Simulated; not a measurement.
TbN: rattling a relaxed structure

The structure comes from a generated guess, relaxed at this level; another structure or a mixture of phases may lie lower.

Computed with DFT PBE, scalar-relativistic, plane waves, PAW, and for the lanthanide a 4f-in-core norm-conserving potential. Settings: cutoff 690 eV, Γ-centred mesh 10×10×10 on the computed 2-atom cell, Gaussian smearing of 0.02 eV; no spin polarisation.

The cell below (2 atoms, space group F-43m (No. 216)) is relaxed within its symmetry.

```xyz
2
Lattice="0.0000 2.6469 2.6469 2.6469 0.0000 2.6469 2.6469 2.6469 0.0000" Properties=species:S:1:pos:R:3 pbc="T T T"
Tb    0.0000    0.0000    0.0000
N     1.3234    1.3234    1.3234
```

For the test a repeat of it with 4 atoms (edges 3.74, 3.74, 6.48 Å) was strained at random (σ = 1.5 % a component), the atoms were moved at random (σ = 0.15 Å), and all was relaxed again on a coarse 6×6×6 mesh (in the run’s order of axes) with 0.10 eV smearing, with no symmetry imposed.

Question: Is the structure stable against such a distortion?

Answer: It returns, within 1 meV/atom of the unmoved cell on that mesh and with the same symmetry when read at 0.1 Å (I-4m2 at 0.01 Å, so small strains and shifts remain). So it is stable against the distortions that fit this cell and that this random move excites. Modes that don't fit the cell aren't tested. Another cell of TbN relaxed alike, in Fm-3m, lies 207 meV/atom lower, so this cell isn't the stable form at this level.

The lanthanide is trivalent by construction, without f bands, f moments or other valences.

Wall time of the runs, where recorded: PBE single point (4 atoms), 6.7 s; PBE cell relaxation (3 runs, 2 to 4 atoms), 26 s to 3 min each. They ran on one thread of Arm Neoverse V2. Launch command: `dft run input.yaml --threads 1 --pin off --max-ram 2560MiB --backend cpu --events-out ev --progress --plain --runs-dir out`. Each time covers all that its run computed. The hosts were shared, and the program was a development build.
